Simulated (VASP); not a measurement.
# CdTe (F-43m) in VASP: notebook

CdTe is run at these levels: PBE; tasks: single point, relaxation of cell and atoms.

Program: VASP 6.6.1. These are calculated values, not measurements. Logs are shortened: lines on timing, memory, paths and dates and some standing lists are left out, and cuts for length are marked.

**Experimental background.**

From a printed reference work, data compilation, for a bulk crystal of CdTe at 0 K: band gap 1.607 eV.

How close the calculation comes is told below.

## 1. The cell of the first run

It takes space group F-43m (No. 216, cubic). The conventional cell has a = 6.812 Å, b = 6.812 Å, c = 6.812 Å, α = 90.00°, β = 90.00°, γ = 90.00°. Within 3.9 Å of Cd (site symmetry -43m) lie 4 Te at 2.95 Å. Within 3.9 Å of Te (site symmetry -43m) lie 4 Cd at 2.95 Å.

## 2. Single point, PBE (39.51 Å³/atom)

File INCAR:

```
SYSTEM = CdTe
PREC = Accurate
ENCUT = 500
EDIFF = 1E-6
ISMEAR = 0
SIGMA = 0.02
LREAL = .False.
LASPH = .True.
NELM = 120
ALGO = Normal
ISIF = 2
LWAVE = .False.
LCHARG = .True.
GGA = PE
LELF = .True.
LVHAR = .True.
NBANDS = 16
GGA_COMPAT = .False.
```

File KPOINTS:

```
Automatic mesh
0
Gamma
  10 10 10
  0 0 0
```

File POSCAR:

```
CdTe
1.0
    0.0000000000      3.4059502238      3.4059502238
    3.4059502238      0.0000000000      3.4059502238
    3.4059502238      3.4059502238      0.0000000000
Cd Te
1 1
Direct
    0.0000000000      0.0000000000      0.0000000000
    0.2500000000      0.2500000000      0.2500000000
```

Potentials or basis: VASP PAW PBE potentials, release 64 (Cd, Te).

Command:

```
> cat potpaw_PBE.64/Cd/POTCAR potpaw_PBE.64/Te/POTCAR > POTCAR
> mpirun -np 1 vasp_std > vasp.out
```

OUTCAR:

```text
SYSTEM = CdTe
   PREC = Accurate
   ENCUT = 500
   EDIFF = 1E-6
   ISMEAR = 0
   LREAL = .False.
   LASPH = .True.
   NELM = 120
   ISIF = 2
   GGA = PE

 ion  position               nearest neighbor table
   1  0.000  0.000  0.000-   2 2.95   2 2.95   2 2.95   2 2.95
   2  0.250  0.250  0.250-   1 2.95   1 2.95   1 2.95   1 2.95

  LATTYP: Found a face centered cubic cell.
 ALAT       =     6.8119004476

  Lattice vectors:

 A1 = (   0.0000000000,   3.4059502238,   3.4059502238)
 A2 = (   3.4059502238,   0.0000000000,   3.4059502238)
 A3 = (   3.4059502238,   3.4059502238,   0.0000000000)

Analysis of symmetry for initial positions (statically):
=====================================================================
 Subroutine PRICEL returns:
 Original cell was already a primitive cell.

 Routine SETGRP: Setting up the symmetry group for a
 face centered cubic supercell.

 Subroutine GETGRP returns: Found 24 space group operations
 (whereof 24 operations were pure point group operations)
 out of a pool of 48 trial point group operations.

The static configuration has the point symmetry T_d .

Analysis of symmetry for dynamics (positions and initial velocities):
=====================================================================
 Subroutine PRICEL returns:
 Original cell was already a primitive cell.

 Routine SETGRP: Setting up the symmetry group for a
 face centered cubic supercell.

 Subroutine GETGRP returns: Found 24 space group operations
 (whereof 24 operations were pure point group operations)
 out of a pool of 48 trial point group operations.

The dynamic configuration has the point symmetry T_d .

 Subroutine INISYM returns: Found 24 space group operations
 (whereof 24 operations are pure point group operations),
 and found     1 'primitive' translations

----------------------------------------------------------------------------------------

                                     Primitive cell

  volume of cell :      79.0214

  direct lattice vectors                    reciprocal lattice vectors
     0.000000000  3.405950224  3.405950224    -0.146801911  0.146801911  0.146801911
     3.405950224  0.000000000  3.405950224     0.146801911 -0.146801911  0.146801911
     3.405950224  3.405950224  0.000000000     0.146801911  0.146801911 -0.146801911

  length of vectors
     4.816740999  4.816740999  4.816740999     0.254268368  0.254268368  0.254268368

  position of ions in fractional coordinates (direct lattice)
     0.000000000  0.000000000  0.000000000
     0.250000000  0.250000000  0.250000000

[... 77 lines left out ...]
   LREAL  =      F    real-space projection
   EDIFFG = 0.1E-04   stopping-criterion for IOM
   NSW    =      0    number of steps for IOM
   IBRION =     -1    ionic relax: 0-MD 1-quasi-New 2-CG
   NFREE  =      0    steps in history (QN), initial steepest desc. (CG)
   ISIF   =      2    stress and relaxation
   ISYM   =      2    0-nonsym 1-usesym 2-fastsym
   POTIM  = 0.5000    time-step for ionic-motion
   TEBEG  =    0.0;   TEEND  =   0.0 temperature during run
   PSTRESS=    0.0 pullay stress
   NELECT =      18.0000    total number of electrons
   NUPDOWN=      -1.0000    fix difference up-down
   EMIN   =  10.00;   EMAX   =-10.00  energy-range for DOS
   EFERMI =   0.00;   METHOD = LEGACY
   ISMEAR =     0;   SIGMA  =   0.02  broadening in eV -4-tet -1-fermi 0-gaus
   EFERMI_NEDOS =   21; number of points for ismear=-14 and -15
   IALGO  =     38    algorithm
   IMIX   =      4    mixing-type and parameters
     AMIX     =   0.40;   BMIX     =  1.00
     AMIX_MAG =   1.60;   BMIX_MAG =  1.00
  volume/ion in A,a.u.               =      39.51       266.63
  Fermi-wavevector in a.u.,A,eV,Ry     =   0.999810  1.889366 13.600650  0.999620
  Thomas-Fermi vector in A             =   2.132125
   LORBIT       =      0    0 simple, 1 ext, 2 COOP (PROOUT), +10 PAW based schemes
   GGA     = PE    functional components
   LHFCALC =     F    Hartree Fock is set to
   AEXX    =    0.0000 exact exchange contribution
   IVDW    =     0    specifies the selected vdW correction
   LEPSILON=     F    determine dielectric tensor
   LRPA    =     F    only Hartree local field effects (RPA)
 non-spin polarized calculation
 Gauss-broadening in eV      SIGMA  =   0.02
  energy-cutoff  :      500.00
  volume of cell :       79.02
 maximum number of plane-waves:      2044
   NGX = 17   NGY = 17   NGZ = 17

 number of electron      17.9999996 magnetization

 Free energy of the ion-electron system (eV)
  ---------------------------------------------------
  ext. energy  EPLUGINS =         0.00000000
  ---------------------------------------------------
  free energy    TOTEN  =        -4.76151708 eV

  energy without entropy =       -4.76151708  energy(sigma->0) =       -4.76151708

 E-fermi :   1.2322     XC(G=0):  -7.9407

 val. band max:        1.1115127902   @ k =   0.0000   0.0000   0.0000
 cond. band min:       1.4479537030   @ k =   0.0000   0.0000   0.0000
 fundamental gap:      0.3364409128
 Fermi energy:         1.2322254199

 k-point     1 :       0.0000    0.0000    0.0000
  band No.  band energies     occupation
      1      -9.3209      2.00000
      2      -6.7705      2.00000
      3      -6.7705      2.00000
      4      -6.7705      2.00000
      5      -6.6047      2.00000
      6      -6.6047      2.00000
[... 433 lines left out ...]
      3      -6.6938      2.00000
      4      -6.6448      2.00000
      5      -6.5899      2.00000
      6      -6.4026      2.00000
[... 8 lines left out ...]
     15      11.2812      0.00000
     16      12.1157      0.00000

 [... further k-points ...]

------------------------ aborting loop because EDIFF is reached ----------------------------------------

  FORCE on cell =-STRESS in cart. coord.  units (eV):
  Direction    XX          YY          ZZ          XY          YZ          ZX
  --------------------------------------------------------------------------------------
  -------------------------------------------------------------------------------------
  Total       -1.1780131     -1.1780131     -1.1780131      0.0000000      0.0000000      0.0000000
  in kB      -23.8844819    -23.8844819    -23.8844819      0.0000000      0.0000000      0.0000000
  external PRESSURE =     -23.8844819 kB  Pullay stress =       0.0000000 kB

 VOLUME and BASIS-vectors are now :
 -----------------------------------------------------------------------------
  energy-cutoff  :      500.00
  volume of cell :       79.02
      direct lattice vectors                 reciprocal lattice vectors
     0.000000000  3.405950224  3.405950224    -0.146801911  0.146801911  0.146801911
     3.405950224  0.000000000  3.405950224     0.146801911 -0.146801911  0.146801911
     3.405950224  3.405950224  0.000000000     0.146801911  0.146801911 -0.146801911

 POSITION                                       TOTAL-FORCE (eV/Angst)
 -----------------------------------------------------------------------------------
      0.00000      0.00000      0.00000         0.000000      0.000000      0.000000
      1.70298      1.70298      1.70298        -0.000000     -0.000000     -0.000000
 -----------------------------------------------------------------------------------
    total drift:                                0.000000      0.000000      0.000000

  FREE ENERGIE OF THE ION-ELECTRON SYSTEM (eV)
  ---------------------------------------------------
  free  energy   TOTEN  =        -4.7615170814 eV

  energy  without entropy=       -4.7615170814  energy(sigma->0) =       -4.76151708
```

stdout:

```text
POSCAR found type information on POSCAR CdTe
 POSCAR found :  2 types and       2 ions
 scaLAPACK will be used
 LDA part: xc-table for (Slater+PW92), standard interpolation
 POSCAR, INCAR and KPOINTS ok, starting setup
 FFT: planning ... GRIDC
 FFT: planning ... GRID_SOFT
 FFT: planning ... GRID
 WAVECAR not read
 entering main loop
```

Run time: 59 s. Hardware: 1 thread of Intel Xeon 8481C, shared host; peak memory 0.24 GiB.

What came out:

```
Free energy            : -4.7615 eV
Pressure               : -2.4 GPa
Band gap on the k mesh : 0.34 eV
```

Caveat: semilocal functionals underestimate gaps, and a narrow one can read as zero; spin-orbit coupling is left out, which moves the levels of the heavy elements.

[end of part 1 of 3]
